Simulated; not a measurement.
## What a trial cell of Sb₃O₂ relaxes into

Computed with DFT PBE, scalar-relativistic, plane waves, PAW. Cutoff 420 eV, Γ-centred k mesh, Gaussian smearing, no spin polarisation in the final step.

The start puts Sb₃O₂ on the sites of a reported Mg3P2 cell (Pn-3m, No. 224), with O in place of P, Sb in place of Mg, at a guessed volume.

```
Sb O
1.0
     6.09525    0.00000    0.00000
     0.00000    6.09525    0.00000
     0.00000    0.00000    6.09525
Sb O
6 4
Direct
  0.00000 0.50000 0.50000
  0.00000 0.50000 0.00000
  0.50000 0.00000 0.50000
  0.00000 0.00000 0.50000
  0.50000 0.00000 0.00000
  0.50000 0.50000 0.00000
  0.25000 0.25000 0.25000
  0.25000 0.75000 0.75000
  0.75000 0.75000 0.25000
  0.75000 0.25000 0.75000
```

Steps on the 6×6×6 mesh (10 atoms). 5 of 7 steps are shown, and the free energy counts from the last. Trial steps that were taken back and renewals of the plane-wave basis can be among the rows.

| step | ΔF (meV/atom) | V (Å³/atom) | P (GPa) |
| --- | --- | --- | --- |
| 1 | 3.8 | 22.65 | -1.86 |
| 2 | 8.9 | 21.00 | 3.68 |
| 3 | -0.7 | 22.07 | -0.15 |
| 5 | 0.0 | 22.02 | -0.05 |
| 7 | 0.0 | 22.00 | 0.00 |

A final relaxation ran on a 6×6×6 mesh. The relaxed crystal, Pn-3m (No. 224):

Space group Pn-3m:1 (No. 224). a = 6.037 Å, b = 6.037 Å, c = 6.037 Å, α = 90.00°, β = 90.00°, γ = 90.00°
```csv
atom,site,symmetry,x,y,z
Sb,6d,-42.m,0.0000,0.5000,0.5000
O,4b,.-3m,0.2500,0.2500,0.2500
```

| Quantity | Value |
| --- | --- |
| Volume per atom | 22.00 Å³ |
| Density | 6.00 g/cm³ |
| Energy over the elements | 0.21 eV/atom |
| Gap on the 6×6×6 mesh | 0 eV (a metal) |

Energies over the elements count from the elements' standard structures at the same level (O₂ as a molecule), with no empirical corrections.

The final run used a 6×6×6 mesh on its 10-atom cell and 0.10 eV smearing. For metals, differences of a few meV/atom aren't resolved. Spin–orbit coupling is left out.

Symmetry constrained the relaxation, so the result can be a saddle point.

Cost: 2 runs of about 2.9 core-minutes in all, on Arm Neoverse V1 (shared hosts).